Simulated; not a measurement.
Structure: an ordered 4-atom cell of SrHfN2 on the wurtzite lattice (P3m1), at its r2SCAN minimum. The symmetry is P3m1 (No. 156, trigonal); conventional cell a = 3.683 Å, c = 6.212 Å, 18.24 Å³ an atom. Sr has 4 N at 2.37–2.74 Å; Hf has 4 N at 1.91–2.19 Å; N has 3 Hf at 2.19 Å and 1 Sr at 2.74 Å; N has 1 Hf at 1.91 Å and 3 Sr at 2.37 Å.

```xyz
4
Lattice="3.6826 0.0000 0.0000 -1.8413 3.1893 0.0000 0.0000 0.0000 6.2118" Properties=species:S:1:pos:R:3 pbc="T T T"
Sr    0.0000    2.1262   -0.0756
Hf    1.8413    1.0631    3.1868
N     0.0000    2.1262    2.6668
N     1.8413    1.0631    5.0925
```

5 runs of a plane-wave code on this cell differ in the functional (and in the settings that go with it). Levels are in eV from each run's valence top; v1 is the last filled band, c1 the first empty one.

Run A, mean stress +1.8 GPa (compression positive):

| point | v5 | v3 | v1 | c1 | c2 | c3 |
| --- | --- | --- | --- | --- | --- | --- |
| Γ | -2.84 | -1.97 | -1.01 | 1.57 | 4.07 | 4.07 |
| M | -2.31 | -1.29 | -0.67 | 2.54 | 3.30 | 3.79 |
| K | -2.49 | -1.54 | -0.46 | 1.99 | 2.50 | 3.98 |

Run B, mean stress -5.0 GPa (compression positive):

| point | v5 | v3 | v1 | c1 | c2 | c3 |
| --- | --- | --- | --- | --- | --- | --- |
| Γ | -2.85 | -2.00 | -1.03 | 1.50 | 3.96 | 3.96 |
| M | -2.34 | -1.30 | -0.68 | 2.44 | 3.20 | 3.68 |
| K | -2.50 | -1.56 | -0.48 | 1.89 | 2.41 | 3.83 |

Run C, mean stress +0.4 GPa (compression positive):

| point | v5 | v3 | v1 | c1 | c2 | c3 |
| --- | --- | --- | --- | --- | --- | --- |
| Γ | -3.09 | -2.13 | -1.07 | 2.65 | 5.41 | 5.41 |
| M | -2.51 | -1.42 | -0.74 | 3.63 | 4.54 | 5.06 |
| K | -2.71 | -1.70 | -0.48 | 3.17 | 3.62 | 5.18 |

Run D, mean stress -0.1 GPa (compression positive):

| point | v5 | v3 | v1 | c1 | c2 | c3 |
| --- | --- | --- | --- | --- | --- | --- |
| Γ | -3.19 | -2.20 | -1.10 | 3.15 | 6.01 | 6.01 |
| M | -2.60 | -1.47 | -0.76 | 4.13 | 5.10 | 5.63 |
| K | -2.80 | -1.76 | -0.50 | 3.71 | 4.13 | 5.73 |

Run E, mean stress 0.0 GPa (compression positive):

| point | v5 | v3 | v1 | c1 | c2 | c3 |
| --- | --- | --- | --- | --- | --- | --- |
| Γ | -2.97 | -2.01 | -1.02 | 1.91 | 4.45 | 4.45 |
| M | -2.36 | -1.36 | -0.69 | 2.82 | 3.66 | 4.15 |
| K | -2.59 | -1.57 | -0.45 | 2.29 | 2.81 | 4.29 |

Question: Match the runs to LDA, PBE, r2SCAN, DDH-PBE0, PBE0.

Answer: A is PBE, B is LDA, C is DDH-PBE0, D is PBE0, E is r2SCAN. In order of the gap: LDA 1.50, PBE 1.57, r2SCAN 1.91, DDH-PBE0 2.65, PBE0 3.15 eV.

Simulation only: spin-unpolarised, and no claim that this is the phase found in nature.

Spin-orbit coupling is left out.

The program warns that its thresholds are loose for a hybrid's stress.

The meshes of the hybrids are coarse, so their gaps aren't converged to the digits shown.

Time and hardware: 8 timed runs behind this (inputs of 4 atoms) needed 10 s to 3.6 min of wall time each (median 87 s), on 2 threads of Arm Neoverse V1. Of these: LDA single point, 10 s; PBE band structure, 16 s; r2SCAN single point, 22 s; PBE relaxation, 94 s; r2SCAN relaxation, 1.9 min; PBE0 single point, 2.3 min. Launch command: `dft run input.yaml --threads 2 --pin off --max-ram 2211MiB --backend cpu --events-out ev --progress --plain --runs-dir out`. Each time covers all that its run computed. The hosts were shared with other jobs. The program was a development build.
